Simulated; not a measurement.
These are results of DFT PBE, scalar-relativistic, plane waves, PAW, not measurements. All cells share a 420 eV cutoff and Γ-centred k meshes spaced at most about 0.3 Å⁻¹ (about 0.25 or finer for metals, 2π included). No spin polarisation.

Each guess is relaxed in cell and atoms at zero pressure, on a coarse mesh first where it starts far from rest and then on a converged one. The steps can't lower the symmetry of the start, but it can rise. Energies are static (0 K, no zero-point motion).

Two unrelaxed guesses for ZnCd3Se2:

A.

```xyz
6
Lattice="3.6639 0.0000 0.0000 0.0000 3.6639 0.0000 0.0000 0.0000 12.2478" Properties=species:S:1:pos:R:3 pbc="T T T"
Zn    1.8320    1.8320    6.1239
Cd    0.0000    0.0000    0.0000
Cd    0.0000    0.0000    8.7517
Cd    0.0000    0.0000    3.4961
Se    1.8320    1.8320   10.3783
Se    1.8320    1.8320    1.8695
```

B.

```xyz
6
Lattice="5.0429 0.0000 0.0000 0.0000 5.0429 0.0000 0.0000 0.0000 5.8693" Properties=species:S:1:pos:R:3 pbc="T T T"
Zn    2.5214    2.5214    2.9346
Cd    0.0000    0.0000    4.7380
Cd    0.0000    0.0000    1.1313
Cd    2.5214    2.5214    0.0000
Se    0.0000    2.5214    0.0000
Se    2.5214    0.0000    0.0000
```

Question: Where do they end, and which end is lower?

Answer: A ends lower, by 79 meV/atom. A: P4/mmm at 27.4 Å³/atom → P4/mmm at 25.7 Å³/atom; B: P4/mmm at 24.9 Å³/atom → P4/mmm at 27.9 Å³/atom. Counting Se atoms around Cd and Zn (those within 1.25 times the shortest such distance or 1.15 times the sum of covalent radii, 1.27 where that leaves under three; the shortest distance is added where it exceeds 1.18 times the sum of covalent radii; a slash parts the counts of unlike sites), the end of A has Zn 2, Cd 4/8 from 3.7 Å and the end of B has Zn 8 from 3.9 Å, Cd 4. End of A. Conventional cell: a = 3.997 Å, c = 9.645 Å. Zn has 2 Se at 2.37 Å and 8 Cd at 3.18 Å; Cd on a site of symmetry 4mm is surrounded by 1 Cd at 2.93 Å, 4 Se at 2.97 Å, 4 Zn at 3.18 Å and 1 Cd at 3.36 Å; Se has 1 Zn at 2.37 Å, 4 Cd at 2.97 Å and 4 Cd at 3.74 Å; 1 more site not described. End of B. Conventional cell: a = 5.396 Å, c = 5.748 Å. Zn has 2 Cd at 2.87 Å; Cd on a site of symmetry 4mm has 1 Cd at 2.73 Å, 1 Cd at 3.02 Å and 4 Se at 3.09 Å; Se has 2 Cd at 2.70 Å and 4 Cd at 3.09 Å; 1 more site not described.

Ends held by symmetry can be saddle points.
